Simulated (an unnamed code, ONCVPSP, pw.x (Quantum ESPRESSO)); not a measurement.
## What a changed setting does to a pw.x run (bcc Re)

Potential: optimised norm-conserving Vanderbilt (ONCV), ONCVPSP 4.0.1.1 (patched build), PBEsol; core [Kr] 4d10 4f14, reference 5s2 5p6 5d5 6s2; waves: 5s+6s: rc 1.80 bohr, ncon 4, nbas 7, qcut 8 1/bohr, 2 projectors; 5p: rc 2.00 bohr, ncon 3, nbas 6, qcut 8.7 1/bohr, 2 projectors, debl 1.5 Ha; 5d: rc 1.90 bohr, ncon 4, nbas 8, qcut 5.5 1/bohr, 3 projectors, debl 3.7 Ha; local part: polynomial inside 1.30 bohr (lpopt 5, dvloc0 -1 Ha); core correction: Teter function, fcfact 5.5, rcfact 1.3. In the p channel the program set the typed energies aside and used -1.728, 0.250 Ha.

The reference run (k-mesh 15³, cutoffs 75/300 Ry, Fermi–Dirac 0.01 Ry, mixing_beta 0.4, conv_thr 1e-9, no spin) gives -4.65 GPa at 14.678 Å³/atom, where all-electron LAPW gives 0.85 GPa. This run, with its own iteration cap, changes electron_maxstep to 2, a wrong or extreme entry chosen on purpose.

```
&control
  calculation='scf', prefix='x', pseudo_dir='./', outdir='./tmp', tstress=.true., disk_io='none'
/
&system
  ibrav=0, nat=1, ntyp=1, ecutwfc=75, ecutrho=300, nbnd=15,
  occupations='smearing', smearing='fd', degauss=0.01
/
&electrons
  conv_thr=1e-09, mixing_beta=0.4, electron_maxstep=2
/
ATOMIC_SPECIES
Re 1.0 Re.UPF
CELL_PARAMETERS angstrom
  -1.54241875 1.54241875 1.54241875
  1.54241875 -1.54241875 1.54241875
  1.54241875 1.54241875 -1.54241875
ATOMIC_POSITIONS crystal
Re 0.0000 0.0000 0.0000
K_POINTS automatic
15 15 15 0 0 0
```

```bash
pw.x < Re.scf.in > Re.scf.out
```

Q: How does the run end?

A: It does not reach self-consistency within its iteration cap.

```
Message from routine setup:
     using ibrav=0 with symmetry is DISCOURAGED, use correct ibrav instead
     lattice parameter (alat)  =       5.0485  a.u.
     unit-cell volume          =      99.0521 (a.u.)^3
     number of electrons       =        15.00
     number of Kohn-Sham states=           15
     kinetic-energy cutoff     =      75.0000  Ry
     charge density cutoff     =     300.0000  Ry
     scf convergence threshold =      1.0E-09
     Exchange-correlation= PBESOL
     number of k points=   120  Fermi-Dirac smearing, width (Ry)=  0.0100
     iteration #  1     ecut=    75.00 Ry     beta= 0.40
     total energy              =    -174.57096074 Ry
     estimated scf accuracy    <       0.04058147 Ry
     iteration #  2     ecut=    75.00 Ry     beta= 0.40
     total energy              =    -174.57231230 Ry
     estimated scf accuracy    <       0.00539546 Ry
     convergence NOT achieved after   2 iterations: stopping
     Message from routine punch:
     Nothing written, as per user request (disk_io='none')
```

The run took about 16 s on one core of a shared host (Neoverse-N1, 64 threads, 124 GiB, load 52).

Quantum ESPRESSO was version 7.5.
